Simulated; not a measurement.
**Ti₂O₃ under strain — ⁴⁷Ti nuclear quadrupole resonance**

Cell: a COD entry, relaxed with PBE at fixed cell and then changed (z compressed by 1 %, ions relaxed).

```yaml
crystal:
  lattice:
    - [2.57450, 1.48639, 4.50186]
    - [-2.57450, 1.48639, 4.50186]
    - [0.00000, -2.97278, 4.50186]
  atoms:
    - { symbol: Ti, position: [0.84635, 0.84635, 0.84635] }
    - { symbol: Ti, position: [0.65365, 0.65365, 0.65365] }
    - { symbol: Ti, position: [0.15365, 0.15365, 0.15365] }
    - { symbol: Ti, position: [0.34635, 0.34635, 0.34635] }
    - { symbol: O, position: [0.06303, 0.43697, 0.75000] }
    - { symbol: O, position: [0.75000, 0.06303, 0.43697] }
    - { symbol: O, position: [0.43697, 0.75000, 0.06303] }
    - { symbol: O, position: [0.93697, 0.56303, 0.25000] }
    - { symbol: O, position: [0.25000, 0.93697, 0.56303] }
    - { symbol: O, position: [0.56303, 0.25000, 0.93697] }
```

Sites (sets of like atoms) are named by element and the number of their first atom in this list.

Computed with an electronic-structure code: DFT, PBE, plane waves and PAW, scalar-relativistic, collinear spin, 420 eV cutoff, Γ-centred 9×9×9 k-points, Fermi–Dirac smearing 0.05 eV. Start moments as typed (μB): 1 on each Ti, none on the rest.

⁴⁷Ti: I = 5/2, Q = 302.0 mb (year-2017 value). Static lattice, zero field.

Problem. At which frequencies do the ⁴⁷Ti NQR lines lie?

Solution. For I = 5/2 and η = 0 the lines are 3|C_Q|/20 and twice that; η pulls their ratio below 2.

```
site       atoms  V_zz (10²¹ V/m²)  C_Q (MHz)     η  line frequencies (MHz)
  Ti  1, 2, 3, 4             -1.79      -13.1  0.00              1.96, 3.92
```

Problem. And for Ti-49 (I = 7/2, Q = 247.0 mb) on Ti?

Solution. C_Q scales with Q to -10.7 MHz, with lines at 0.764, 1.53, 2.29 MHz.

An axis of threefold or higher order runs through Ti, so V_zz lies along it and η is zero.

With no gap above 0.1 eV, as in a metal, the gradients converge slowly in k; expect changes of a tenth or more on a denser mesh. Semilocal functionals can leave a metal where correlation in the d or f shell opens a gap in the real compound, and that would change the values at and beside Ti. The start moments die out, and the run ends without spin.

The run behind this (10 atoms in its input) took 52 s of wall time on 4 threads of Intel Xeon Platinum 8259CL (Skylake/Cascade Lake), with a peak memory of 1.2 GiB. The command was `dft run input.yaml --threads 4 --pin off --max-ram 8192MiB --backend cpu --events-out ev --progress --plain --runs-dir out`. The host was shared, and the program was a development build.
